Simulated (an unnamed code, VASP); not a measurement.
One calculation of CuO, two programs

Contents of INCAR:

```
SYSTEM = CuO
ALGO = Normal
EDIFF = 1E-6
ENCUT = 520
GGA = PE
ISIF = 2
ISMEAR = -1
LASPH = .TRUE.
LCHARG = .FALSE.
LREAL = .FALSE.
LWAVE = .FALSE.
NBANDS = 25
NELM = 100
PREC = Accurate
SIGMA = 0.05
```

KPOINTS

```
k-points
0
G
  9 9 5
  0 0 0
```

Contents of POSCAR:

```
CuO
1.0
    3.2659564870      0.0000000000      0.0000000000
   -1.6329782385      2.8284012808      0.0000000000
    0.0000000000      0.0000000000      5.3488826646
Cu O
2 2
Direct
    0.6666666667      0.3333333333      0.0000000000
    0.3333333333      0.6666666667      0.5000000000
    0.6666666667      0.3333333333      0.6252000000
    0.3333333333      0.6666666667      0.1252000000
```

Contents of input.yaml:

```yaml
crystal:
  lattice:
    - [3.265956487, 0.0, 0.0]
    - [-1.6329782385, 2.8284012808, 0.0]
    - [0.0, 0.0, 5.3488826646]
  atoms:
    - { symbol: Cu, position: [0.6666666667, 0.3333333333, 0.0] }
    - { symbol: Cu, position: [0.3333333333, 0.6666666667, 0.5] }
    - { symbol: O, position: [0.6666666667, 0.3333333333, 0.6252] }
    - { symbol: O, position: [0.3333333333, 0.6666666667, 0.1252] }
hamiltonian:
  xc: pbe
  pseudopotentials: { kind: paw }
kpoints:
  mp_grid: { grid: [9, 9, 5] }
scf:
  occupations: { method: fermi_dirac, width: 0.05 }
output:
  forces: true
  stress: true
  eigenvalues: true
  write_density: true
  write_potential: true
  elf: true
  volumetric_format: npy
```

Measurements of this composition are mostly on another form, of space group No. 15.

Alike in both runs: task single point; functional PBE; k mesh 9 × 9 × 5; occupations fermi-dirac, width 0.05 eV; no spin polarisation.

|  | VASP | unnamed code |
| --- | --- | --- |
| version | VASP 6.6.1 | unnamed code |
| potentials or method | VASP PAW PBE potentials, release 64 (Cu, O) | unnamed-code PAW |
| plane-wave cutoff (eV) | 520 | 420 |
| valence electrons in the cell | 34 | 50 |

|  | VASP | unnamed code | unnamed code less VASP |
| --- | --- | --- | --- |
| gap on the k mesh at the Fermi level (eV) | none | none | - |
| pressure (GPa) | -6.7 | -7.2 | -0.43 |
| largest component of the traceless stress (GPa) | 1.00 | 1.04 | +0.039 |
| rms of the force components (eV/Å) | 0.047 | 0.048 | +0.0012 |

Atom by atom the forces differ by 0.001 eV/Å (rms over components). A gap of «none» marks a metal or a gap that the smearing closes. The functional is the same, so the differences come from potentials, cutoffs and numerics. The two sets of potentials don't hold the same shells in valence.

Caveats: the run has no spin polarisation; semilocal functionals often make such compounds metallic where correlation or magnetic order opens a gap, which also shifts bond lengths; the pressure holds a Pulay correction of +0.6 GPa for the finite cutoff (unnamed code).

Time and hardware:

|  | VASP | unnamed code |
| --- | --- | --- |
| wall time | not given | 7.6 s |
| run on | 1 core | 2 threads |
| processor | Intel Xeon 6975P-C (Granite Rapids) | AMD EPYC (Zen 3) |
| launch command | `mpirun -np 1 vasp_std > vasp.out` | `dft run input.yaml --threads 2 --pin off --max-ram 5632MiB --backend cpu --events-out ev --progress --plain --runs-dir out` |

Each time is that of a single run on a shared host, so it is rough. A run may also have computed things that aren't shown. The unnamed code was a development build.
